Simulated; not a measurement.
This run works on a generated trial structure, not on a known crystal.

Input and command of a plane-wave DFT calculation:

```yaml
crystal:
  lattice:
    - [3.18948584, 0.0, 0.0]
    - [0.0, 3.18948584, 0.0]
    - [0.0, 0.0, 9.02122826]
  atoms:
    - { symbol: Al, position: [0.0, 0.0, 0.0] }
    - { symbol: Cr, position: [0.5, 0.5, 0.25], spin: 3.0 }
    - { symbol: Cr, position: [0.0, 0.0, 0.5], spin: 3.0 }
    - { symbol: Cr, position: [0.5, 0.5, 0.75], spin: 3.0 }
    - { symbol: "N", position: [0.0, 0.0, 0.25] }
    - { symbol: "N", position: [0.5, 0.5, 0.5] }
    - { symbol: "N", position: [0.0, 0.0, 0.75] }
    - { symbol: "N", position: [0.5, 0.5, 0.0] }
basis:
  ecutwfc: 420
kpoints:
  mp_grid: { grid: [6, 6, 2] }
hamiltonian:
  xc: pbe
scf:
  occupations: { method: gaussian, width: 0.1 }
  lower_state_search: "off"
output:
  forces: true
  stress: true
  eigenvalues: true
  populations: true
magnetization:
  spin_polarized: true
relax:
  adjacent_minimum: "off"
  f_tol: 0.04
  max_steps: 70
  cell: { stress_tol: 0.4 }
```

```bash
dft run input.yaml --threads 1 --pin off --max-ram 2560MiB --backend cpu --events-out ev --progress --plain --runs-dir out
```

Processor: AMD EPYC 7R43 64-Core Processor (Zen 3), 1 thread, on a host shared with other jobs.

Problem. How long does it run, and how much memory does it take?

Solution. About 82 s, peak memory 0.51 GiB. It solves 45 bands at 20 k points (after reduction by symmetry) with about 1359 plane waves (on the last cell), in 97 SCF iterations over 9 ionic steps.
